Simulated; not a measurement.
Level of theory: DFT PBE, scalar-relativistic, plane waves, PAW. All cells share a 420 eV cutoff and Γ-centred k meshes spaced at most about 0.3 Å⁻¹ (about 0.25 or finer for metals, 2π included). Collinear spin in cells that started with moments and kept them past the coarse steps, no spin elsewhere.

All energies are static (0 K, no zero-point motion).

Two relaxed structures of Al₆FeCo₅:

A. (no spin)

```cif
data_structure
_symmetry_space_group_name_H-M 'P4/mmm'
_symmetry_Int_Tables_number 123
_cell_length_a 4.0367
_cell_length_b 4.0367
_cell_length_c 8.5545
_cell_angle_alpha 90.000
_cell_angle_beta 90.000
_cell_angle_gamma 90.000
_cell_volume 139.39
loop_
_atom_site_label
_atom_site_type_symbol
_atom_site_symmetry_multiplicity
_atom_site_Wyckoff_symbol
_atom_site_fract_x
_atom_site_fract_y
_atom_site_fract_z
_atom_site_occupancy
Al1 Al 2 f 0.50000 0.00000 0.00000 1
Al2 Al 4 i 0.50000 0.00000 0.33564 1
Fe1 Fe 1 d 0.50000 0.50000 0.50000 1
Co1 Co 2 h 0.50000 0.50000 0.16585 1
Co2 Co 2 g 0.00000 0.00000 0.16592 1
Co3 Co 1 b 0.00000 0.00000 0.50000 1
```

B. (site moments Fe 0.4 μB)

```cif
data_structure
_symmetry_space_group_name_H-M 'P4/mmm'
_symmetry_Int_Tables_number 123
_cell_length_a 2.8534
_cell_length_b 2.8534
_cell_length_c 17.1416
_cell_angle_alpha 90.000
_cell_angle_beta 90.000
_cell_angle_gamma 90.000
_cell_volume 139.57
loop_
_atom_site_label
_atom_site_type_symbol
_atom_site_symmetry_multiplicity
_atom_site_Wyckoff_symbol
_atom_site_fract_x
_atom_site_fract_y
_atom_site_fract_z
_atom_site_occupancy
Al1 Al 2 g 0.00000 0.00000 0.74988 1
Al2 Al 2 g 0.00000 0.00000 0.58244 1
Al3 Al 2 g 0.00000 0.00000 0.08326 1
Fe1 Fe 1 d 0.50000 0.50000 0.50000 1
Co1 Co 2 h 0.50000 0.50000 0.66797 1
Co2 Co 2 h 0.50000 0.50000 0.16612 1
Co3 Co 1 c 0.50000 0.50000 0.00000 1
```

Task: Which arrangement of the elements on these sites is preferred, and by what margin?

Result: A is lower, by 9 meV/atom. The two share one framework of sites and differ in which element sits where. A has space group P4/mmm (No. 123), 11.6 Å³/atom and no gap on its mesh; B has space group P4/mmm (No. 123), 11.6 Å³/atom and no gap. Counting all near atoms (those within 1.25 times the shortest distance at each site; a plus sign parts nearer from farther groups), A and B both have Al 8+6, Fe 8+6, Co 8+6. Their magnetic states differ too. In A, Al on a site of symmetry mmm is surrounded by 8 Co at 2.47 Å and 6 Al at 2.85–2.87 Å; Fe is surrounded by 8 Al at 2.46 Å and 6 Co at 2.85–2.86 Å; Co on a site of symmetry 4mm is surrounded by 8 Al at 2.47–2.49 Å, 5 Co at 2.84–2.85 Å and 1 Fe at 2.86 Å; 3 more sites not described. In B, Al on its first site is surrounded by 8 Co at 2.46–2.48 Å and 6 Al at 2.85–2.87 Å; Fe has 8 Al at 2.46 Å, 4 Fe at 2.85 Å and 2 Co at 2.88 Å; around Co on a site of symmetry 4mm lie 8 Al at 2.46–2.49 Å, 5 Co at 2.84–2.85 Å and 1 Fe at 2.88 Å; 4 more sites not described. Both come from invented guesses.

The k mesh leaves some 4 meV/atom of noise in the energy of each metallic cell. Another magnetic order may lie lower. Trial moments died out on the coarse mesh in P4/mmm; another magnetic start might hold.

Wall time of the runs with 12 atoms in the input, where recorded: PBE single point, 48 s; PBE cell relaxation (2 runs), 43 to 80 s each. They ran on 4 threads of AMD EPYC 7B13 (Zen 3) or Intel Xeon 6975P-C (Granite Rapids). Launch command: `dft run input.yaml --threads 4 --pin off --max-ram 8192MiB --backend cpu --events-out ev --progress --plain --runs-dir out`. Each time covers all that its run computed. The hosts were shared with other jobs. The program was a development build.
